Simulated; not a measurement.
Level of theory: DFT PBE, scalar-relativistic, plane waves, PAW. Settings: cutoff 420 eV, Γ-centred meshes spaced at most about 0.3 Å⁻¹, and about 0.25 Å⁻¹ or finer for metals (2π included), Gaussian smearing. No spin polarisation in the final relaxations.

All energies are static (0 K, no zero-point motion).

Two relaxed structures of Cd₂HgO₃:

A.

```xyz
6
Lattice="-1.6981 1.6981 7.2950 1.6981 -1.6981 7.2950 1.6981 1.6981 -7.2950" Properties=species:S:1:pos:R:3 pbc="T T T"
Cd    0.0000    0.0000    9.7374
Cd    0.0000    0.0000    4.8527
Hg    0.0000    0.0000    0.0000
O     0.0000    0.0000    2.4818
O     0.0000    0.0000   12.1083
O     0.0000    0.0000    7.2950
```

B.

```xyz
6
Lattice="3.4041 0.0000 0.0000 -1.7021 2.9481 0.0000 0.0000 0.0000 8.3737" Properties=species:S:1:pos:R:3 pbc="T T T"
Cd    0.0000    1.9654    5.5517
Cd    1.7021    0.9827    2.8221
Hg    0.0000    0.0000    0.0000
O     1.7021    0.9827    6.8813
O     0.0000    0.0000    4.1869
O     0.0000    1.9654    1.4924
```

Question: Which arrangement of the elements on these sites is preferred, and by what margin?

Answer: They are level within the accuracy (under 1 meV/atom apart). The two share one framework of sites and differ in which element sits where. A has Cd and Hg ordered on rock salt sites, space group I4/mmm (No. 139), 14.0 Å³/atom and no gap on its mesh; B has Cd and Hg ordered on rock salt sites, space group P-3m1 (No. 164), 14.0 Å³/atom and no gap. Counting O atoms around Cd and Hg (those within 1.25 times the shortest such distance or 1.15 times the sum of covalent radii; the shortest distance is added where it is long for a bond), A has Cd 6, Hg 6 from 2.4 Å and B has Cd 6, Hg 6 from 2.5 Å. In A, Cd is surrounded by 6 O at 2.37–2.44 Å; around Hg lie 6 O at 2.40–2.48 Å; O on a site of symmetry 4mm is surrounded by 5 Cd at 2.37–2.40 Å and 1 Hg at 2.48 Å; 1 more site not described. In B, Cd has 6 O at 2.37–2.39 Å; Hg has 6 O at 2.47 Å; O on a site of symmetry 3m is surrounded by 3 Cd at 2.37 Å and 3 Hg at 2.47 Å; 1 more site not described. Both come from invented guesses. A third cell relaxed alike, in C2/m, lies 89 meV/atom below the lower of the two; the P-3m1 cell fell into it when its atoms were moved at random.

The k mesh leaves some 4 meV/atom of noise in the energy of each metallic cell. Spin–orbit coupling, which can matter for Hg, is left out. Cells relaxed within their symmetry can be saddle points.

Time and hardware: 3 of the runs behind this (PBE cell relaxation; inputs of 6 atoms) took 21 s to 3.8 min of wall time each, on one thread of Intel Xeon 6975P-C (Granite Rapids). Launch command: `dft run input.yaml --threads 1 --pin off --max-ram 2560MiB --backend cpu --events-out ev --progress --plain --runs-dir out`. The hosts were shared, and the program was a development build.
